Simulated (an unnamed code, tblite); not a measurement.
Sn3GeTe4: GFN1-xTB, run from Python

These are simulated results from tblite 0.8.0, not measurements. The cell was built from a prototype and was relaxed with r2SCAN in plane waves (unnamed code). It may be hypothetical. All runs are without spin polarisation.

It is cubic, Pm-3m (No. 221); conventional cell a = 6.270 Å, 30.81 Å³ an atom. Ge has 6 Te at 3.13 Å; Te has 6 Sn at 3.13 Å; Sn has 6 Te at 3.13 Å; Te has 4 Sn at 3.13 Å and 2 Ge at 3.13 Å.

tblite solves periodic systems at the zone centre alone, so the script builds a cluster of 2×2×2 conventional cells (64 atoms), which folds in a coarse mesh of k points.

run.py reads:

```python
import json
from ase import Atoms
from ase.build import make_supercell
from ase.units import Bohr, GPa, Hartree
from tblite.interface import Calculator

atoms = Atoms(['Ge', 'Te', 'Sn', 'Te', 'Sn', 'Te', 'Sn', 'Te'],
              cell=[[6.2699062, 0.0, 0.0], [0.0, 6.2699062, 0.0], [0.0, 0.0, 6.2699062]],
              scaled_positions=[[0.0, 0.0, 0.0], [0.5, 0.5, 0.5], [0.5, 0.5, 0.0], [0.0, 0.0, 0.5], [0.5, 0.0, 0.5], [0.0, 0.5, 0.0], [0.0, 0.5, 0.5], [0.5, 0.0, 0.0]],
              pbc=True)
cluster = make_supercell(atoms, [[2, 0, 0], [0, 2, 0], [0, 0, 2]])
calc = Calculator('GFN1-xTB', cluster.numbers, cluster.positions / Bohr, lattice=cluster.cell[:] / Bohr, periodic=cluster.pbc)
calc.set('temperature', 0.02 / Hartree)
calc.set('max-iter', 150)
res = calc.singlepoint()
levels = res.get('orbital-energies') * Hartree
nv = round(res.get('orbital-occupations').sum() / 2)
cells = len(cluster) // len(atoms)
out = {'energy_per_cell': res.get('energy') * Hartree / cells, 'homo': levels[nv - 1], 'lumo': levels[nv],
       'stress': (-res.get('virial') * Hartree / cluster.get_volume() / GPa).tolist(), 'charges': res.get('charges')[:len(atoms)].tolist(), 'electrons': 2 * nv / cells}
json.dump(out, open('results.json', 'w'))
for key, value in out.items():
    print(key, value)
```

Command: `python run.py`.

Output:

```
------------------------------------------------------------
  cycle        total energy    energy error   density error
------------------------------------------------------------
      1     -197.2477886491  -1.9670034E+02   3.8146114E-01
      2     -199.5206182662  -2.2728296E+00   5.3257594E-01
      3     -197.6176187169   1.9029995E+00   1.8020952E-01
      4     -198.0704213191  -4.5280260E-01   1.5773883E-01
      5     -198.4301667058  -3.5974539E-01   6.0639180E-02
      6     -198.4294045655   7.6214024E-04   5.2848254E-02
      7     -198.4443111883  -1.4906623E-02   1.2930252E-02
      8     -198.4432302476   1.0809407E-03   1.0796608E-02
      9     -198.4458157966  -2.5855490E-03   4.7800922E-03
     10     -198.4459553787  -1.3958206E-04   2.3966977E-03
     11     -198.4459832908  -2.7912113E-05   1.7966034E-03
     12     -198.4460033681  -2.0077251E-05   1.1398613E-03
     13     -198.4460126306  -9.2625832E-06   6.7835064E-04
     14     -198.4460154226  -2.7919234E-06   1.8923960E-04
     15     -198.4460156307  -2.0811342E-07   8.8380399E-05
     16     -198.4460156674  -3.6721161E-08   6.4587819E-05
     17     -198.4460156924  -2.5004340E-08   3.0568903E-05
     18     -198.4460156993  -6.9048554E-09   5.3723401E-07
------------------------------------------------------------

energy_per_cell -674.9988922739399
homo -8.197471030480237
lumo -8.002522266844526
stress [[-14.51273952037899, -4.5495494386635707e-07, -4.549551491974151e-07], [-4.549549438934011e-07, -14.512739520383631, -4.5495502812512e-07], [-4.549551492165434e-07, -4.549550280986108e-07, -14.512739520377128]]
charges [-0.053739761496526595, -0.11483987546262552, 0.16996609873785795, -0.11375744740776189, 0.16996610550789765, -0.11375745700558625, 0.16996610078107532, -0.11375745030461315]
electrons 40.0
```

The cycle table is in hartree for the whole cluster, and the lines after it are in eV (the energy for one cell). The printed stress is in GPa and positive in compression, and the pressure is its mean diagonal.

GFN1-xTB gives a gap of 0.19 eV. On the same cell, plane-wave PBE (unnamed code, 4×4×4 k points and the special points) gives a level spacing of 0.02 eV, too small to call a gap and r2SCAN a gap of 0.09 eV; on shared hosts these took about 17 and 32 core-seconds on the 8-atom cell. Spin-orbit coupling, left out in all these runs, can cut or reorder the gap by tenths of an eV, up to about 1 eV with Pb or Bi. xTB was fitted to molecules, so gaps, charges and pressures of solids can be far off, and the gap also depends on the size of the cluster.

The same script was run on cells scaled at fixed shape and fractional coordinates:

```
volume (Å³/atom)  energy (meV/atom)  pressure (GPa, positive in compression)  gap (eV)
           27.11             -257.1                                    -7.35      0.09
           28.96             -150.3                                   -11.08      0.26
           30.81                0.0                                   -14.51      0.19
           32.66              175.2                                   -15.76      0.04
           34.51              362.5                                   -16.35      0.00
```

The minimum lies beyond the smallest of these volumes.

xTB was fitted mostly to molecules, and a small cluster samples few k points, so gaps, pressures and kinks along a curve can be far from a solid's.

No spin-orbit coupling is included; it can move band edges with weight on the heavy atoms by tenths of an eV.
